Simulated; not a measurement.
Computed with an electronic-structure code, DFT PBE, scalar-relativistic, plane waves, PAW. Settings: cutoff 420 eV, Γ-centred meshes spaced at most about 0.3 Å⁻¹, and about 0.25 Å⁻¹ or finer for metals (2π included), Gaussian smearing. Spin is collinear in cells that carry moments; the others ran without spin or lost their moments.

Temperature and zero-point effects are left out.

Two forms of Sc3Ge were relaxed alike.

A. (no moments)

Space group P4/mmm (No. 123). a = 3.335 Å, b = 3.335 Å, c = 7.879 Å, α = 90.00°, β = 90.00°, γ = 90.00°
```csv
atom,site,symmetry,x,y,z
Sc,1b,4/mmm,0.0000,0.0000,0.5000
Sc,2h,4mm,0.5000,0.5000,0.2147
Ge,1a,4/mmm,0.0000,0.0000,0.0000
```

B. (parallel moments up to 0.4 μB)

Space group Fm-3m (No. 225). a = 6.904 Å, b = 6.904 Å, c = 6.904 Å, α = 90.00°, β = 90.00°, γ = 90.00°
| atom | site | symmetry | x | y | z |
| --- | --- | --- | --- | --- | --- |
| Sc | 4a | m-3m | 0.0000 | 0.0000 | 0.0000 |
| Sc | 8c | -43m | 0.2500 | 0.7500 | 0.7500 |
| Ge | 4b | m-3m | 0.5000 | 0.0000 | 0.0000 |

Task: Which arrangement of the elements on these sites is preferred, and by what margin?

Result: A is lower, by 108 meV/atom. The two share one framework of sites and differ in which element sits where. A has Sc and Ge ordered on bcc sites, space group P4/mmm (No. 123), 21.9 Å³/atom and no gap on its mesh; B has the BiF3 (D0_3) type, space group Fm-3m (No. 225), 20.6 Å³/atom and no gap. Counting Sc atoms around Ge (those within 1.25 times the shortest such distance or 1.15 times the sum of covalent radii; a plus sign parts nearer from farther groups), A has Ge 8 and B has Ge 8+6. Their magnetic states differ too. The lower one is the more open, so pressure narrows the difference. Both come from invented guesses. Shaken at random and relaxed again, A falls into a cell with space group Pmma (No. 51), 39 meV/atom lower, so it is a saddle point or a shallow minimum. The lowest form computed isn't among them: it has the Cu3Au (L1_2) type, space group Pm-3m (No. 221), 20.8 Å³/atom and lies 82 meV/atom below the best shown.

The magnetic state reached may not be the lowest. Cells without such a test can be saddle points.
